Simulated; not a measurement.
# Trial structures of Al4W: starts and ends

Level of theory: DFT PBE, scalar-relativistic, plane waves, PAW. All cells share a 420 eV cutoff and Γ-centred k meshes spaced at most about 0.3 Å⁻¹ (about 0.25 or finer for metals, 2π included). No spin polarisation in the final relaxations.

Each guess was relaxed in cell and atoms at zero pressure, within the symmetry of its start. These are static total energies at zero pressure. Coordination counts all near atoms (those within 1.25 times the shortest distance at each site; a plus sign parts nearer from farther groups; a slash parts the counts of unlike sites).

```json
{"guess": "1", "made from": "random cell", "start group": "F-43m", "V start (Å³/atom)": "17.1", "end group": "F-43m", "V end (Å³/atom)": "18.6", "coordination at the end": "Al 6+3, W 12", "gap on mesh (eV)": "0", "E over the lowest end (meV/atom)": "467"}
{"guess": "2", "made from": "Co4N type", "start group": "Pm-3m", "V start (Å³/atom)": "15.6", "end group": "Pm-3m", "V end (Å³/atom)": "23.9", "coordination at the end": "Al 2/12+8, W 6", "gap on mesh (eV)": "0", "E over the lowest end (meV/atom)": "781"}
{"guess": "3", "made from": "Hg4Pt type", "start group": "Im-3m", "V start (Å³/atom)": "16.1", "end group": "Im-3m", "V end (Å³/atom)": "20.7", "coordination at the end": "Al 2+6, W 8", "gap on mesh (eV)": "0.25", "E over the lowest end (meV/atom)": "0"}
{"guess": "4", "made from": "random cell", "start group": "I4/mmm", "V start (Å³/atom)": "9.8", "end group": "?", "V end (Å³/atom)": "?", "coordination at the end": "?", "gap on mesh (eV)": "?", "E over the lowest end (meV/atom)": "?"}
```

Guess 4 as it starts:

```cif
data_structure
_symmetry_space_group_name_H-M 'I4/mmm'
_symmetry_Int_Tables_number 139
_cell_length_a 4.2402
_cell_length_b 4.2402
_cell_length_c 5.4408
_cell_angle_alpha 90.000
_cell_angle_beta 90.000
_cell_angle_gamma 90.000
_cell_volume 97.82
loop_
_atom_site_label
_atom_site_type_symbol
_atom_site_symmetry_multiplicity
_atom_site_Wyckoff_symbol
_atom_site_fract_x
_atom_site_fract_y
_atom_site_fract_z
_atom_site_occupancy
Al1 Al 4 e 0.00000 0.00000 0.83252 1
Al2 Al 4 c 0.00000 0.50000 0.00000 1
W1 W 2 b 0.00000 0.00000 0.50000 1
```

Task: Fill in the missing row: what does this guess relax into, and where does it rank?

Result: It ends in space group I4/mmm (No. 139), with a = 4.875 Å, c = 8.480 Å, 20.2 Å³/atom and no gap. It lies 0.63 eV/atom over the lowest end, above guess 1 and below guess 2. Counting all near atoms, this end has Al 1+4/2+4, W 6 and the lowest (guess 3) has Al 2+6, W 8.

```cif
data_structure
_symmetry_space_group_name_H-M 'I4/mmm'
_symmetry_Int_Tables_number 139
_cell_length_a 4.8753
_cell_length_b 4.8753
_cell_length_c 8.4800
_cell_angle_alpha 90.000
_cell_angle_beta 90.000
_cell_angle_gamma 90.000
_cell_volume 201.56
loop_
_atom_site_label
_atom_site_type_symbol
_atom_site_symmetry_multiplicity
_atom_site_Wyckoff_symbol
_atom_site_fract_x
_atom_site_fract_y
_atom_site_fract_z
_atom_site_occupancy
Al1 Al 4 e 0.50000 0.50000 0.30258 1
Al2 Al 4 c 0.00000 0.50000 0.00000 1
W1 W 2 b 0.50000 0.50000 0.00000 1
```

The zero of energy is the elements' standard structures at the same level; no fitted shifts are applied.

Task: Is the lowest end bound against the elements?

Result: No: its formation energy is +0.035 eV/atom. A positive value: parting into the elements would lower its energy.

These runs have no spin–orbit coupling, which can matter for W. Kohn–Sham gaps at this level usually fall short of measured ones. With atoms moved at random, Im-3m came back. Other cells relaxed within their symmetry can be saddle points. A lower structure may well exist outside this small set. Some types were kept out of the candidates beforehand, so the set may lack a known form.

Time and hardware: 4 of the runs behind this (PBE cell relaxation; inputs of 5 atoms) took 8.5 to 94 s of wall time each, on one thread of Arm Neoverse V2. Launch command: `dft run input.yaml --threads 1 --pin off --max-ram 2560MiB --backend cpu --events-out ev --progress --plain --runs-dir out`. The hosts were shared, so the times are rough. The program was a development build.
